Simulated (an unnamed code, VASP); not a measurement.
**Pd: VASP beside the unnamed code**

```
CELL_PARAMETERS angstrom
0.00000 2.57976 2.57976
2.57976 0.00000 2.57976
2.57976 2.57976 0.00000
ATOMIC_POSITIONS crystal
Pd 0.50000 0.50000 0.50000
Pd 0.75000 0.75000 0.75000
```

Alike in both runs: task relaxation of cell and atoms; functional PBEsol; k mesh 6 × 6 × 6; occupations gaussian, width 0.1 eV; no spin polarisation.

|  | VASP | unnamed code |
| --- | --- | --- |
| version | VASP 6.6.1 | unnamed code |
| potentials or method | VASP PAW PBE potentials, release 64 (Pd) | scalar-relativistic, plane waves, PAW |
| plane-wave cutoff (eV) | 600 | 420 |
| valence electrons in the cell | 20 | 36 |

VASP gave:

- gap on the k mesh at the Fermi level, each at its own relaxed structure (eV): none
- relaxed volume (Å³/atom): 22.82
- relaxed cell length with the largest relative difference (Å): 4.012
- energy change over the relaxation (meV/atom): -656

What did the unnamed code give for the same quantities?

gap on the k mesh at the Fermi level, each at its own relaxed structure (eV): none; relaxed volume (Å³/atom): 22.88; relaxed cell length with the largest relative difference (Å): 4.015; energy change over the relaxation (meV/atom): -702.

A gap of «none» marks a metal or a gap that the smearing closes. The two sets of potentials don't hold the same shells in valence.

Caveats: the volume moved by over 15 % (VASP); the PAW data sets were made with another functional, which shifts forces and pressure a little (VASP).
